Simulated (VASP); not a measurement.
# In: self-consistent run

In, I4/mmm (no. 139), 1 atom in the cell. PBEsol; PAW potentials In_d (PBE set).

What the run is for: stress.

## Input

INCAR:
```
ADDGRID = False
ALGO = Normal
EDIFF = 1E-8
ENCUT = 620
GGA = PS
GGA_COMPAT = False
ISIF = 2
ISMEAR = 1
LASPH = True
LCHARG = False
LREAL = False
LWAVE = False
NBANDS = 25
NELM = 120
PREC = Accurate
SIGMA = 0.05
```

KPOINTS:
```
Automatic mesh
0
Gamma
  22 22 22
  0 0 0
```

POSCAR:
```
In
1.0
   -1.6254700000      1.6254700000      2.5108055000
    1.6254700000     -1.6254700000      2.5108055000
    1.6254700000      1.6254700000     -2.5108055000
In
1
Direct
    0.0000000000      0.0000000000      0.0000000000
```

Commands:
```
cat potpaw_PBE.64/In_d/POTCAR > POTCAR
mpirun -np 1 vasp_std > vasp.out
```

## Result

- Pressure (GPa): -1.48
- Gap on the mesh (eV): 0.000
- Fermi level (eV): 7.178

VASP 6.6.1 took 691 s on 1 core (AMD EPYC 7R43 (Zen 3)), a shared host.
